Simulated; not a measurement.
Consider a crystal of Ga₂As in space group I4/mmm (No. 139), with Ga on 4d; As on 2b.

Level of theory: DFT PBE, scalar-relativistic, plane waves, PAW. Cutoff 420 eV, Γ-centred mesh, Gaussian smearing, no spin polarisation.

Formation energies are uncorrected and refer to the elements' standard structures at the same level.

Problem. Predict the relaxed structure.

Solution.

Space group I4/mmm (No. 139). a = 4.885 Å, b = 4.885 Å, c = 5.719 Å, α = 90.00°, β = 90.00°, γ = 90.00°
```json
{"atom": "Ga", "site": "4d", "symmetry": "-4m2", "x": "0.0000", "y": "0.5000", "z": "0.2500"}
{"atom": "As", "site": "2b", "symmetry": "4/mmm", "x": "0.0000", "y": "0.0000", "z": "0.5000"}
```

Around Ga lie 4 As at 2.83 Å, 2 Ga at 2.86 Å and 4 Ga at 3.45 Å; around As lie 8 Ga at 2.83 Å. Another local minimum with the same sites may exist.

Problem. Where does its energy lie, and is it a metal?

Solution. The energy over the elements is +0.07 eV/atom and the gap on the 14×14×14 mesh of the 3-atom cell is 0 eV (a metal). The separate elements lie lower, so it is unstable against them.

The last run used Gaussian smearing of 0.10 eV. An odd number of electrons in the primitive cell allows no gap without spin; a larger cell or a magnetic state could open one. The cell is a metal run without spin; a magnetic state may lie lower. The reference form of As is held partly by dispersion forces, which this level lacks. A structure relaxed within its symmetry needn't be a true minimum. Another cell of Ga2As relaxed alike, in C2/m, lies 99 meV/atom lower, so this cell isn't the stable form at this level.

Wall times, where recorded: PBE single point (3 atoms), 1.1 s; PBE cell relaxation (3 runs, 3 to 6 atoms), 8.2 s to 2.6 min each. They ran on one thread of AMD EPYC 9R45 (Zen 5). Launch command: `dft run input.yaml --threads 1 --pin off --max-ram 2560MiB --backend cpu --events-out ev --progress --plain --runs-dir out`. The times give a sense of scale, and aren't a controlled comparison. The hosts were shared, and the program was a development build.
